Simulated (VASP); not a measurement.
# ZrS2 in VASP: how settings move the LDA relaxation

The LDA relaxation of fluorite ZrS2 is repeated with altered inputs. Which of them can be trusted? This is a trial cell built on a prototype, not taken from a measured structure, and it needn't be the compound's ground state.

Code: VASP 6.6.1. PAW datasets, plane waves. These are computed values for a spin-unpolarised cell that may be hypothetical; none is a measurement.

**1. Starting point**

The cell comes from an earlier relaxation with PBE in another program.

Space group Fm-3m (No. 225), cubic; a = 6.262 Å in the conventional setting, 20.46 Å³ an atom. Near Zr stand 8 S at 2.71 Å; near S stand 4 Zr at 2.71 Å.

As a file:

```cif
data_structure
_symmetry_space_group_name_H-M 'P 1'
_symmetry_Int_Tables_number 1
_cell_length_a 4.4276
_cell_length_b 4.4276
_cell_length_c 4.4276
_cell_angle_alpha 60.000
_cell_angle_beta 60.000
_cell_angle_gamma 60.000
_cell_volume 61.38
loop_
_atom_site_label
_atom_site_type_symbol
_atom_site_fract_x
_atom_site_fract_y
_atom_site_fract_z
_atom_site_occupancy
Zr1 Zr 0.00000 0.00000 0.00000 1
S1 S 0.25000 0.25000 0.25000 1
S2 S 0.75000 0.75000 0.75000 1
```

The LDA run on sound settings gave: energy (σ→0) -22.7402 eV, final volume 19.345 Å³/atom.

**2. Altered input 1**

INCAR reads:

```
ENCUT = 600.000000
SIGMA = 0.020000
EDIFF = 1.00e-07
EDIFFG = -5.00e-03
GGA = CA
PREC = Accurate
IBRION = 2
ISIF = 3
ISMEAR = -1
NSW = 40
LASPH = .TRUE.
LCHARG = .FALSE.
LWAVE = .FALSE.
LREAL = .FALSE.
NBANDS = 16
LDAU = .TRUE.
LDAUTYPE = 2
LDAUL = 2 -1
LDAUU = 1.0 0
LDAUJ = 0 0
LMAXMIX = 4
NELM = 72
```

KPOINTS reads:

```
KPOINTS created by Atomic Simulation Environment
0
Gamma
6 6 6
0 0 0
```

POSCAR reads:

```
Zr S
 1.0000000000000000
    -0.0000000000000000    3.1308132204676240    3.1308132204676240
     3.1308132204676240    0.0000000000000000    3.1308132204676240
     3.1308132204676240    3.1308132204676240    0.0000000000000000
 Zr  S
   1   2
Cartesian
  0.0000000000000000 -0.0000000000000000  0.0000000000000000
  1.5654066102338120  1.5654066102338120  1.5654066102338120
  4.6962198307014358  4.6962198307014358  4.6962198307014358
```

Potentials: the recommended LDA PAW datasets, 24 valence electrons in the neutral cell.

The run is started by

```sh
mpirun -np 1 vasp_std
```

**3. Altered input 2**

INCAR reads:

```
SIGMA = 0.020000
EDIFF = 1.00e-07
GGA = CA
PREC = Accurate
IBRION = 2
ISIF = 3
ISMEAR = -1
NBANDS = 19
NSW = 40
LASPH = .TRUE.
LCHARG = .FALSE.
LWAVE = .FALSE.
LREAL = .FALSE.
ENCUT = 500
NELECT = 25
EDIFFG = 0.001
NELM = 93
```

KPOINTS reads:

```
KPOINTS created by Atomic Simulation Environment
0
Gamma
6 6 6
0 0 0
```

POSCAR reads:

```
Zr S
 1.0000000000000000
    -0.0000000000000000    3.1308132204676240    3.1308132204676240
     3.1308132204676240    0.0000000000000000    3.1308132204676240
     3.1308132204676240    3.1308132204676240    0.0000000000000000
 Zr  S
   1   2
Cartesian
  0.0000000000000000 -0.0000000000000000  0.0000000000000000
  1.5654066102338120  1.5654066102338120  1.5654066102338120
  4.6962198307014358  4.6962198307014358  4.6962198307014358
```

**4. Altered input 3**

INCAR reads:

```
ENCUT = 600.000000
SIGMA = 0.020000
EDIFF = 1.00e-07
EDIFFG = -5.00e-03
GGA = CA
IBRION = 2
ISIF = 3
ISMEAR = -1
NBANDS = 19
NELM = 120
NSW = 40
LASPH = .TRUE.
LCHARG = .FALSE.
LWAVE = .FALSE.
LREAL = .FALSE.
PREC = Normal
ALGO = Normal
```

KPOINTS reads:

```
KPOINTS created by Atomic Simulation Environment
0
Gamma
6 6 6
0 0 0
```

POSCAR reads:

```
Zr S
 1.0000000000000000
    -0.0000000000000000    3.1308132204676240    3.1308132204676240
     3.1308132204676240    0.0000000000000000    3.1308132204676240
     3.1308132204676240    3.1308132204676240    0.0000000000000000
 Zr  S
   1   2
Cartesian
  0.0000000000000000 -0.0000000000000000  0.0000000000000000
  1.5654066102338120  1.5654066102338120  1.5654066102338120
  4.6962198307014358  4.6962198307014358  4.6962198307014358
```

**Question.** What will these runs give? Wanted: for each run, changed; ending; energy change; volume; electronic steps; usable.

As calculated:

| run | changed | ending | energy change (meV/atom) | volume (Å³/atom) | electronic steps | time | usable |
| --- | --- | --- | --- | --- | --- | --- | --- |
| ref. | – | converged | 0 | 19.345 | – | – | yes |
| 1 | NBANDS = 16, LDAU = .TRUE., LDAUTYPE = 2, LDAUL = 2 -1, LDAUU = 1.0 0, LDAUJ = 0 0, LMAXMIX = 4, NELM = 72 | converged | – | 19.534 | 55 | 31 s | yes |
| 2 | ENCUT = 500, NELECT = 25, EDIFFG = 0.001, NELM = 93 | converged | – | 26.587 | 39 | 16 s | no |
| 3 | PREC = Normal, ALGO = Normal | converged | -0.2 | 19.345 | 57 | 26 s | yes |

What this shows: Of 3 altered inputs, 1 ended normally on a faulty or unsound input, 2 gave usable results. «PREC = Normal, ALGO = Normal» moves the energy by -0.2 meV/atom.

Run times: 3 timed runs behind this (inputs of 3 atoms) needed 16 to 31 s of wall time each, on one MPI rank of Intel Xeon 6975P-C. The hosts were shared with other jobs.
